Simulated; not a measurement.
Theory: DFT PBE, scalar-relativistic, plane waves, PAW. All cells share a 420 eV cutoff and Γ-centred k meshes spaced at most about 0.3 Å⁻¹ (about 0.25 or finer for metals, 2π included). Spin is collinear in cells that carry moments; the others ran without spin or lost their moments.

Temperature and zero-point effects are left out.

Two relaxed structures of NiH2O2:

1. (no moments)

```
CELL_PARAMETERS angstrom
3.21290 0.00000 0.00000
-1.60645 2.78245 0.00000
0.00000 0.00000 4.65151
ATOMIC_POSITIONS crystal
Ni 0.00000 0.00000 0.00000
H 0.66667 0.33333 0.58994
H 0.33333 0.66667 0.41006
O 0.66667 0.33333 0.80061
O 0.33333 0.66667 0.19939
```

2. (opposed moments near 1.6 μB on the magnetic atoms; signs in the order of the file + 0 0 0 0 − 0 0 0 0)

```
CELL_PARAMETERS angstrom
3.17316 0.00000 0.00000
-1.58658 2.74804 0.00000
0.00000 0.00000 9.34992
ATOMIC_POSITIONS crystal
Ni 0.00000 0.00000 0.00000
H 0.66667 0.33333 0.28928
H 0.33333 0.66667 0.21072
H 0.66667 0.33333 0.78928
H 0.33333 0.66667 0.71072
Ni 0.00000 0.00000 0.50000
O 0.66667 0.33333 0.39330
O 0.33333 0.66667 0.10670
O 0.66667 0.33333 0.89330
O 0.33333 0.66667 0.60670
```

Task: Which magnetic state is lower, and by how much?

Result: Cell 2 is lower, by 151 meV/atom. The two are one arrangement of atoms in two magnetic states, so this is the energy between those states, with the strain that each brings. Cell 1 has space group P-3m1 (No. 164), 8.3 Å³/atom and no gap on its mesh; cell 2 has space group P-3m1 (No. 164), 8.2 Å³/atom and a gap of 1.42 eV. In cell 1, around Ni lie 6 O at 2.07 Å; around H lies 1 O at 0.98 Å; O is surrounded by 1 H at 0.98 Å and 3 Ni at 2.07 Å. In cell 2, around Ni lie 6 O at 2.09 Å; H is surrounded by 1 O at 0.97 Å; O has 1 H at 0.97 Å and 3 Ni at 2.09 Å. Origin: cell 1, invented; cell 2, reached from a measured cell (COD), among other starts.

No dispersion correction is applied, so the spacing and binding between layers, chains or molecules are poorly described (P-3m1 at 8.3 Å³/atom, P-3m1 at 8.2 Å³/atom), and this can change margins and order among such cells. Kohn–Sham gaps at this level usually fall short of measured ones. With hydrogen, zero-point motion can shift such differences by 10 meV/atom or more. No Hubbard U is applied to the 3d shell of Ni. The magnetic state reached may not be the lowest. Cells relaxed within their symmetry can be saddle points.
